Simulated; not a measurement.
Computed with DFT PBE, scalar-relativistic, plane waves, PAW. Each cell gets a short relaxation within its symmetry: 420 eV, a coarse mesh through Γ, smearing of 0.2 eV, at most 16 steps to 0.08 eV/Å and 0.8 GPa. No spin polarisation. Energies are free energies per atom, good to about 0.1 eV/atom between metallic cells, end volumes are rough, and groups of ends are read at 0.1 Å.

Two unrelaxed guesses for Ir4Pt:

A.

```
Ir Pt
1.0
     3.36797    0.00000    0.00000
    -1.68398    2.91675    0.00000
     0.00000    0.00000    8.63812
Ir Pt
4 1
Direct
  0.33333 0.66667 0.50000
  0.66667 0.33333 0.50000
  0.00000 0.00000 0.38351
  0.00000 0.00000 0.61649
  0.00000 0.00000 0.00000
```

B.

```
Ir Pt
1.0
    -2.72800    2.72800    2.88781
     2.72800   -2.72800    2.88781
     2.72800    2.72800   -2.88781
Ir Pt
4 1
Direct
  0.00000 0.26300 0.26300
  0.00000 0.73700 0.73700
  0.26300 0.00000 0.26300
  0.73700 0.00000 0.73700
  0.50000 0.50000 0.00000
```

Problem. Which is lower as given, and which after relaxing?

Solution. As given, B is lower by 7.12 eV/atom. Relaxed, B is lower by 0.93 eV/atom, so the order holds. A goes from P6/mmm at 17.0 Å³/atom to P6/mmm at 22.8 Å³/atom and gains 8.83 eV/atom. B goes from I4/mmm at 17.2 Å³/atom to I4/mmm at 15.7 Å³/atom and gains 2.64 eV/atom. The closest pair in A goes from Ir–Ir at 1.94 Å to Ir–Pt at 2.36 Å. The closest pair in B goes from Ir–Ir at 2.03 Å to Ir–Ir at 2.60 Å. At the end: counting all near atoms (those within 1.25 times the shortest distance at each site; a plus sign parts nearer from farther groups; a slash parts the counts of unlike sites), A has Ir 1+7/3+6, Pt 2 and B has Ir 9, Pt 8. The lowest end among all the guesses of this search lies 0.19 eV/atom under the better of the two.

These runs have no spin–orbit coupling, which can matter for Ir and Pt.

Time and hardware: of two of the runs behind this (PBE cell relaxation; inputs of 5 atoms), the shorter needed 43 s of wall time and the longer 44 s, on one thread of Intel Xeon Platinum 8488C (Sapphire Rapids). Launch command: `dft run input.yaml --threads 1 --pin off --max-ram 2560MiB --backend cpu --events-out ev --progress --plain --runs-dir out`. The hosts were shared, and the program was a development build.
